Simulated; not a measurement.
The calculation used DFT PBE, scalar-relativistic, plane waves, PAW. All cells share a 420 eV cutoff and Γ-centred k meshes spaced at most about 0.3 Å⁻¹ (about 0.25 or finer for metals, 2π included). No spin polarisation.

Temperature and zero-point effects are left out.

Compare these two cells of CsGe2O4, each relaxed at this level.

A. Space group P4_2/mmc (No. 131), tetragonal, a = 5.760 Å, c = 9.100 Å. Around Cs lie 12 O at 3.46–3.54 Å and 4 Ge at 3.67 Å; Ge on a site of symmetry mmm has 4 O at 1.91 Å; Ge on a site of symmetry -4m2 has 4 O at 1.79 Å, 4 Cs at 3.67 Å and 4 Ge at 3.67 Å; O is surrounded by 1 Ge at 1.79 Å, 1 Ge at 1.91 Å, 4 O at 2.68–2.85 Å, 1 O at 3.08 Å and 3 Cs at 3.46–3.54 Å.

B. Space group P-42c (No. 112), tetragonal, a = 5.623 Å, c = 9.120 Å. Cs has 4 O at 2.91 Å, 4 O at 3.61 Å, 4 Ge at 3.62 Å and 4 Ge at 3.98 Å; Ge on a site of symmetry 222 is surrounded by 4 O at 1.91 Å, 4 Cs at 3.62 Å and 4 Ge at 3.62 Å; around Ge on a site of symmetry -4 lie 4 O at 1.82 Å, 4 Ge at 3.62 Å, 4 O at 3.91 Å and 4 Cs at 3.98 Å; around O lie 2 Ge at 1.82–1.91 Å, 4 O at 2.76–2.91 Å and 1 Cs at 2.91 Å.

**Question.** Which is lower in energy, and by how much?

**Answer.** They are level within the accuracy (5 meV/atom apart, with B the lower in these runs). A has space group P4_2/mmc (No. 131), 21.6 Å³/atom and no gap on its mesh; B has space group P-42c (No. 112), 20.6 Å³/atom and no gap. Counting O atoms around Cs and Ge (those within 1.25 times the shortest such distance or 1.15 times the sum of covalent radii; a plus sign parts nearer from farther groups), A has Cs 12, Ge 4 and B has Cs 4+4, Ge 4. Both come from invented guesses.

The k mesh leaves some 4 meV/atom of noise in the energy of each metallic cell. Cells relaxed within their symmetry can be saddle points.
